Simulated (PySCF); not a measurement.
Runs of PySCF 2.14.0 on NC2F3. The cell holds a molecule in a box, 6 atoms: a = 12.000 Å, b = 12.000 Å, c = 11.000 Å, α = 90.00°, β = 90.00°, γ = 90.00°. 

```tsv
task	level	frozen core bands	conv_tol	exxdiv	three-centre integrals	gap on the mesh (eV)
excitation energies (Tamm-Dancoff)	PBE0	6	1e-08 Ha	ewald	read from an earlier run's file	10.51
atomic charges	AM05	-	1e-07 Ha	-	read from an earlier run's file	(a)
atomic charges	PBE	-	1e-07 Ha	-	-	7.69
atomic charges	TM	-	1e-07 Ha	-	read from an earlier run's file	8.07
```

Alike in all rows: potentials or basis def2-svp (all-electron); no spin polarisation; cell as given; k mesh 1 × 1 × 1; smearing fixed.

Fill in the values left out.

(a) 7.59.

Caveats: this is a molecule in a periodic box at the Γ point, so its band gap is the HOMO-LUMO gap; the basis of atomic orbitals isn't converged, which shifts pressures, moduli and gaps; the basis is small and the box finite, so much correlation energy is missing and levels can be off by tenths of an eV (some runs); the iterative solver can pass over a root and still report convergence (some runs).

Timing: 4 timed runs behind this (inputs of 6 atoms) took 25 s to 1.7 min of wall time each, on 2 threads of Intel Xeon at 2.5 GHz (Skylake/Cascade Lake). The hosts were shared with other jobs.
